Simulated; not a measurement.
This trial cell of AlGaN₂ was written down by chemical analogy (P-4m2, No. 115). Its size is a guess.

```cif
data_structure
_symmetry_space_group_name_H-M 'P 1'
_symmetry_Int_Tables_number 1
_cell_length_a 3.2093
_cell_length_b 3.2093
_cell_length_c 4.5439
_cell_angle_alpha 90.000
_cell_angle_beta 90.000
_cell_angle_gamma 90.000
_cell_volume 46.80
loop_
_atom_site_label
_atom_site_type_symbol
_atom_site_fract_x
_atom_site_fract_y
_atom_site_fract_z
_atom_site_occupancy
Al1 Al 0.00000 0.00000 0.00000 1
Ga1 Ga 0.50000 0.50000 0.50000 1
N1 N 0.50000 0.00000 0.75500 1
N2 N 0.00000 0.50000 0.24500 1
```

Theory: DFT PBE, scalar-relativistic, plane waves, PAW. Cutoff 420 eV, Gaussian smearing, Γ-centred meshes. Cell and atoms relax first on a coarse mesh, the cell is then made exact in the group found at 0.06 to 0.08 Å, and last on a converged mesh; the steps can't lower the symmetry of their start. No spin polarisation.

A guess keeps its type if space group and coordination stay and the shape of the cell changes little (axis ratios within about 15 %, angles within 6°); the volume may change.

**Question.** Will the relaxed cell still be of the starting type?

**Answer.** It keeps its type. The symmetry stays P-4m2 (No. 115). The volume per atom shrinks by 4.3 %, from 11.7 to 11.2 Å³. The shortest distance goes from 1.95 Å (Al–N) to 1.91 Å (Al–N). The ratio c/a of the conventional cell changes by a factor of 0.99. Counting neighbours within 15 % of an atom's shortest distance, the start has Al 4, Ga 4, N 4 and the end Al 4, Ga 4, N 4.

The last run used an 8×8×6 mesh (in the run's order of axes) for its 4-atom cell and Gaussian smearing of 0.02 eV. A structure relaxed within its symmetry needn't be a true minimum. Another cell of the same search, in Pna2_1, lies 13 meV/atom lower, so this cell isn't the stable form at this level.

Run times: 3 of the runs behind this (PBE cell relaxation; inputs of 4 to 16 atoms) took 9.1 s to 5.3 min of wall time each, on one thread of Intel Xeon at 2.5 GHz (Skylake/Cascade Lake). Launch command: `dft run input.yaml --threads 1 --pin off --max-ram 2560MiB --backend cpu --events-out ev --progress --plain --runs-dir out`. The hosts were shared, so the times are rough. The program was a development build.
